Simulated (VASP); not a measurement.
**CaBeBC in VASP: the effect of strain**

The system is CaBeBC.

```
Ca Be B C
1.0
     3.17638    0.00000    0.00000
    -1.58819    2.75082    0.00000
     0.00000    0.00000    5.13044
Ca Be B C
1 1 1 1
Direct
  0.33333 0.66667 0.52855
  0.00000 0.00000 0.97873
  0.66667 0.33333 0.14802
  0.66667 0.33333 0.86833
```

The cell was built by a generator and needn't be a form met in nature.

The cell isn't the ideal one: strain = -0.04.

Alike in all runs:

```yaml
Program: VASP 6.6.1
Task: relaxation of the atoms
Functional: PBE
Potentials_or_basis: VASP PAW PBE potentials, release 64 (Ca_sv, Be, B, C)
Cutoff: 520 eV
k_mesh: 7 × 7 × 4
Occupations: fermi-dirac, width 0.05 eV
Spin: no spin polarisation
Strain_kind: biaxial_xy
Further_INCAR_settings: ALGO = Normal; EDIFF = 1e-07; IBRION = 2; EDIFFG = -0.005; NSW = 40
```

Each run relaxes the cell or the atoms first.

Problem. One run gave: pressure -1.4 GPa. Which strain did it use?
A. 0.02
B. -0.01
C. -0.02
D. 0.01
E. 0

Solution. D.

```tsv
strain	pressure (GPa)
-0.04	8.8
-0.02	4.2
-0.01	2.2
0	0.3
0.01	-1.4
0.02	-3.0
0.04	-5.7
```

Timing: 7 timed runs behind this (PBE relaxation; inputs of 4 atoms) took 39 to 70 s of wall time each (median 61 s), on one MPI rank of Intel Xeon Platinum 8559C (Emerald Rapids). Launch command: `mpirun -np 1 vasp_std > vasp.out`. The hosts were shared, so the times are rough.
